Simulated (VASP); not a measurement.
The system is SrCl3O.

```
Sr Cl O
1.0
     4.89460    0.00000    0.00000
     0.00000    4.89460    0.00000
     0.00000    0.00000    4.89460
Sr Cl O
1 3 1
Direct
  0.00000 0.00000 0.00000
  0.50000 0.50000 0.00000
  0.00000 0.50000 0.50000
  0.50000 0.00000 0.50000
  0.50000 0.50000 0.50000
```

The cell was built by a generator and needn't be a form met in nature.

The cell isn't the ideal one: species swapped into the NaNbO3 type (Pm-3m, No. 221).

Base run:

```yaml
Program: VASP 6.6.1
Functional: PBE
Potentials_or_basis: VASP PAW PBE potentials, release 64 (Sr_sv, Cl, O)
Cutoff: 520 eV
k_mesh: 4 × 4 × 4
Occupations: gaussian, width 0.1 eV
Spin: no spin polarisation
```

Its results: band gap on the k mesh none (metal or under the smearing width); pressure -3.9 GPa.

Question: The run is repeated on the same cell with these changes: spin from no spin polarisation to collinear spin, typed start; further incar settings from ALGO = Normal; EDIFF = 1e-06; NBANDS = 26 to ALGO = Fast; EDIFF = 1e-06; NBANDS = 30. What comes out?

Answer: Band gap on the k mesh none (metal or under the smearing width); pressure -3.5 GPa; net moment 1.50 μB per cell; site moments Sr -0.00; Cl +0.15; O +0.85 μB.

Caveats: an odd number of electrons without spin polarisation forces a metal (some runs); a magnetic or distorted state may lie lower (some runs).

Timing: of two timed runs behind this (PBE single point; inputs of 5 atoms), the shorter took 24 s of wall time and the longer 81 s, on one MPI rank of Intel Xeon Platinum 8488C (Sapphire Rapids). Launch command: `mpirun -np 1 vasp_std > vasp.out`. The hosts were shared with other jobs, which can slow a run.
